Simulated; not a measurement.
# Te2Rh, a known structure type with other elements, at an estimated volume

```
Rh Te
1.0
     6.41167    0.00000    0.00000
     0.00000    6.41167    0.00000
     0.00000    0.00000    6.41167
Rh Te
4 8
Direct
  0.00000 0.00000 0.00000
  0.50000 0.00000 0.50000
  0.50000 0.50000 0.00000
  0.00000 0.50000 0.50000
  0.38400 0.38400 0.38400
  0.11600 0.61600 0.88400
  0.88400 0.11600 0.61600
  0.61600 0.88400 0.11600
  0.61600 0.61600 0.61600
  0.88400 0.38400 0.11600
  0.11600 0.88400 0.38400
  0.38400 0.11600 0.88400
```

Single point with r2SCAN, no spin polarisation. Cutoff 500 eV, PAW datasets, 5×5×5 Γ-centred k mesh, fermi-dirac filling (width 0.1 eV).

Problem. Is the cell too large or too small?

Solution. The pressure is 9.1 GPa (compression positive), so with the atoms held at these fractions the cell would first expand; the forces are large, so a full relaxation may end otherwise.

Problem. Metal or insulator?

Solution. It is a metal, with about 7.6 states/eV a cell as the mean within 0.25 eV of the Fermi level, mostly Rh d (49 %) and Te p (38 %).

Problem. Give the Bader charges.

Solution. Bader charges in e: Te +0.11, Rh -0.22. In the mean Te gives up most and Rh takes most.

Problem. Is it stable against the elements?

Solution. -0.29 eV an atom against the elements' usual phases (free molecules for gases, crystals otherwise, with no correction for O₂ or N₂), so it is bound against them; other compounds may still compete. Relaxing would lower it.

Problem. Describe some of the short contacts.

Solution. Te–Te at 2.58 Å: least valence density 0.63 e/Å³ and ELF 0.71 there. Rh–Te at 2.68 Å: least valence density 0.44 e/Å³ and ELF 0.37 there. These are pseudo-fields; inside the PAW spheres they differ from the all-electron ones.

Problem. Which atom feels the largest force, and which way?

Solution. The largest is on Te6 (and as large on other atoms): 2.64 eV/Å, components (1.52, 1.52, -1.52). It makes 180° with the line to a nearest neighbour, Te10 at 2.58 Å, pointing away from it.

Origin: a known structure type with other elements, at an estimated volume, so it need not be a known compound. Caveats: atoms or cell far from equilibrium.

Timing: the run behind this (12 atoms in its input) took 4.2 min (wall time) on one thread of Arm Neoverse V1, with a peak memory of 1.7 GiB. Launch command: `dft run input.yaml --threads 1 --pin off --max-ram 2560MiB --backend cpu --events-out ev --progress --plain --runs-dir out`. The host was shared with other jobs. The program was a development build.
